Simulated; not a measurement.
Theory: DFT PBE, scalar-relativistic, plane waves, PAW. All cells share a 420 eV cutoff and Γ-centred k meshes spaced at most about 0.3 Å⁻¹ (about 0.25 or finer for metals, 2π included). Cells run with spin keep no moment; the others have no spin polarisation.

Temperature and zero-point effects are left out.

Compare these two cells of Li2TiO2, each relaxed at this level.

A.

```yaml
crystal:
  lattice:
    - [2.99567, 0.00000, 0.00000]
    - [-1.49783, 2.59432, 0.00000]
    - [0.00000, 0.00000, 11.10769]
  atoms:
    - { symbol: Li, position: [0.66667, 0.33333, 0.06818] }
    - { symbol: Li, position: [0.66667, 0.33333, 0.43182] }
    - { symbol: Li, position: [0.33333, 0.66667, 0.93182] }
    - { symbol: Li, position: [0.33333, 0.66667, 0.56818] }
    - { symbol: Ti, position: [0.00000, 0.00000, 0.25000] }
    - { symbol: Ti, position: [0.00000, 0.00000, 0.75000] }
    - { symbol: O, position: [0.33333, 0.66667, 0.12611] }
    - { symbol: O, position: [0.33333, 0.66667, 0.37389] }
    - { symbol: O, position: [0.66667, 0.33333, 0.87389] }
    - { symbol: O, position: [0.66667, 0.33333, 0.62611] }
```

B.

```yaml
crystal:
  lattice:
    - [2.97878, 0.00000, 0.00000]
    - [-1.48939, 2.57970, 0.00000]
    - [0.00000, 0.00000, 5.70109]
  atoms:
    - { symbol: Li, position: [0.66667, 0.33333, 0.36146] }
    - { symbol: Li, position: [0.33333, 0.66667, 0.63854] }
    - { symbol: Ti, position: [0.00000, 0.00000, 0.00000] }
    - { symbol: O, position: [0.33333, 0.66667, 0.24815] }
    - { symbol: O, position: [0.66667, 0.33333, 0.75185] }
```

Task: Which would you expect to be lower, and how large is the difference?

Result: A is lower, by 88 meV/atom. A has space group P6_3/mmc (No. 194), 8.6 Å³/atom and a gap of 0.91 eV on its mesh; B has space group P-3m1 (No. 164), 8.8 Å³/atom and no gap. In A, around Li lie 3 O at 1.85 Å, 1 O at 2.16 Å, 3 Li at 2.30 Å and 3 Ti at 2.66 Å; Ti has 6 O at 2.21 Å and 6 Li at 2.66 Å; O is surrounded by 3 Li at 1.85 Å, 1 Li at 2.16 Å and 3 Ti at 2.21 Å. In B, Li has 3 O at 1.84 Å, 1 O at 2.23 Å, 3 Li at 2.34 Å and 3 Ti at 2.68 Å; Ti has 6 O at 2.23 Å and 6 Li at 2.68 Å; O has 3 Li at 1.84 Å, 1 Li at 2.23 Å and 3 Ti at 2.23 Å. Both come from invented guesses. The lowest form computed isn't among them: it has space group Immm (No. 71), 10.5 Å³/atom and lies 21 meV/atom below the best shown.

Kohn–Sham gaps at this level usually fall short of measured ones. Cells relaxed within their symmetry can be saddle points. Some structure types and database cells were kept out of the candidates from the start, so a known form may be missing.
